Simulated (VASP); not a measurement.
Input of a VASP 6.6.1 run:

The input POSCAR:

```
SrTe
1.0
    0.0000000000      3.7248317961      3.7248317961
    3.7248317961      0.0000000000      3.7248317961
    3.7248317961      3.7248317961      0.0000000000
Sr Te
1 1
Direct
    0.0000000000      0.0000000000      0.0000000000
    0.2500000000      0.2500000000      0.2500000000
```

Contents of INCAR.step1:

```
SYSTEM = SrTe
PREC = Accurate
ENCUT = 520
ISMEAR = 0
SIGMA = 0.01
LREAL = .FALSE.
LASPH = .TRUE.
NELM = 60
NBANDS = 15
GGA = PE
ALGO = Normal
EDIFF = 1E-4
LWAVE = .TRUE.
LCHARG = .FALSE.
```

Contents of INCAR.step2:

```
SYSTEM = SrTe
PREC = Accurate
ENCUT = 520
EDIFF = 1E-6
ISMEAR = 0
SIGMA = 0.01
LREAL = .FALSE.
LASPH = .TRUE.
NELM = 60
ALGO = Normal
ISIF = 2
LWAVE = .FALSE.
LCHARG = .TRUE.
METAGGA = R2SCAN
LMIXTAU = .TRUE.
LELF = .TRUE.
LVHAR = .TRUE.
NBANDS = 15
ISTART = 1
```

KPOINTS

```
regular mesh
0
G
  4 4 4
  0 0 0
```

Potentials or basis: VASP PAW PBE potentials, release 64 (Sr_sv, Te).

The run is started by

```sh
$ cat potpaw_PBE.64/Sr_sv/POTCAR potpaw_PBE.64/Te/POTCAR > POTCAR
$ cp INCAR.step1 INCAR
$ mpirun -np 1 vasp_std > vasp.out
$ cp INCAR.step2 INCAR
$ mpirun -np 1 vasp_std > vasp.out
```

(1) What does it give for the pressure?

(2) Estimate the band gap on the k mesh.

## Answers

(1) 0.0 GPa.

(2) 3.23 eV, indirect (least direct gap 3.36 eV).

Caveat: the PAW data sets were made with another functional, which shifts forces and pressure a little; spin-orbit coupling is left out, which moves the levels of the heavy elements.

Time and hardware: the r2SCAN single point behind this (2 atoms in its input) took 54 s on one MPI rank of Intel Xeon Platinum 8488C (Sapphire Rapids). The host was shared with other jobs.
